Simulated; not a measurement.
**CsH, a known structure type with other elements, at an estimated volume**

```xyz
2
Lattice="0.0000 2.9466 2.9466 2.9466 0.0000 2.9466 2.9466 2.9466 0.0000" Properties=species:S:1:pos:R:3 pbc="T T T"
Cs    0.0000    0.0000    0.0000
H     2.9466    2.9466    2.9466
```

Level: PBE, no spin polarisation; 420 eV; 8×8×8 Γ-centred mesh; fermi-dirac occupations (width 0.1 eV); the program, fixed geometry.

Metal or insulator? Give the gap.

The gap is 1.96 eV, direct at the points sampled.

Is it stable against the elements?

-0.08 eV an atom against the elements' usual phases (free molecules for gases, crystals otherwise, with no correction for O₂ or N₂), so it is bound against them; other compounds may still compete. Relaxing would lower it.

Is the cell too large or too small?

The pressure is 3.9 GPa (compression positive), so with the atoms held at these fractions the cell would first expand.

How is the charge shared?

Bader charges in e: Cs +0.71, H -0.71. In the mean Cs gives up most and H takes most.

What do density and ELF say about some of the short contacts?

Cs–H at 2.95 Å: least valence density 0.10 e/Å³ and ELF 0.14 there, a closed-shell (ionic or weak) contact. Both are smooth PAW fields, read partly inside the augmentation spheres.

Origin: a known structure type with other elements, at an estimated volume, so it need not be a known compound.

The run behind this (2 atoms in its input, 3 SCF iterations) took 8.1 s on one thread (processor not recorded). The program was a development build.
